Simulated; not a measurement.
## Ionic part of the dielectric constant of PrBr3, mode by mode

The calculation used DFT PBE, scalar-relativistic, plane waves, PAW, and for the lanthanide a 4f-in-core norm-conserving potential. Settings: 660 eV plane-wave cutoff, Γ-centred 6×6×6 mesh, fixed occupations. No spin polarisation. Phonons by linear response, acoustic sum rule imposed.

Space group R32 (No. 155), trigonal, a = 6.952 Å, c = 11.130 Å. Around Pr lie 6 Br at 2.95 Å; around Br lie 2 Pr at 2.95 Å.

The cell was found from a structure generator's guess, not taken from experiment.

The primitive cell has V = 155.29 Å³ and ε∞,zz = 4.141. Each polar mode adds Δε = (4.92064×10⁷/V)·S/ν² along z, with S its oscillator strength in e²/amu, ν in cm⁻¹ and V in Å³.

Question: From these modes, find each Δε and ε0,zz.
```tsv
ν (cm⁻¹)	S_zz (e²/amu)
50.82	0.06287
133.22	0.2954
```

Answer:
```csv
ν (cm⁻¹),Δε
50.82,7.71
133.22,5.27
```

The sum is 12.98, so ε0,zz = 17.12; the run's tensor has 17.13.

Question: Where do the longitudinal modes lie for a wave vector along z?

Answer: At 66.12, 208.27 cm⁻¹. The Lyddane–Sachs–Teller product Π(ν_LO/ν_TO)² = 4.14 agrees with ε0/ε∞ = 4.14.

The lanthanide is trivalent by construction, without f bands, f moments or other valences.

Timing: the PBE phonon run behind this took 12 min of wall time on one thread of Intel Xeon at 2.7 GHz, with a peak memory of 2.4 GiB. Command: `dft run input.yaml --threads 1 --pin off --max-ram 2560MiB --backend cpu --events-out ev --progress --plain --runs-dir out`. The host was shared, and the program was a development build.
